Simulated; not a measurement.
**LuFe2B2: what a change of basis.ecutrho_ratio, scf.max_iter does**

Computed with a plane-wave PAW code (scalar-relativistic, PAW set soft_2): PBEsol, collinear spin, 420 eV cutoff, k-mesh 12×12×12. These are the settings of the reference run.

Cell:

```cif
data_structure
_symmetry_space_group_name_H-M 'P 1'
_symmetry_Int_Tables_number 1
_cell_length_a 5.1641
_cell_length_b 5.1641
_cell_length_c 5.1641
_cell_angle_alpha 141.310
_cell_angle_beta 141.310
_cell_angle_gamma 55.869
_cell_volume 53.40
loop_
_atom_site_label
_atom_site_type_symbol
_atom_site_fract_x
_atom_site_fract_y
_atom_site_fract_z
_atom_site_occupancy
Lu1 Lu 0.00000 0.00000 0.00000 1
Fe1 Fe 0.75000 0.25000 0.50000 1
Fe2 Fe 0.25000 0.75000 0.50000 1
B1 B 0.38787 0.38787 0.00000 1
B2 B 0.61213 0.61213 0.00000 1
```

The reference run of this cell is solved again as a single point with these keys changed:

| key | reference run | changed run |
| --- | --- | --- |
| basis.ecutrho_ratio | not typed | 0 |
| scf.max_iter | not typed | 50 |

Problem. How far do the results move?

Solution. It is refused before the calculation starts. Message: Error: invalid value for `basis.ecutrho_ratio`: must be in [1, 1024]; got 0
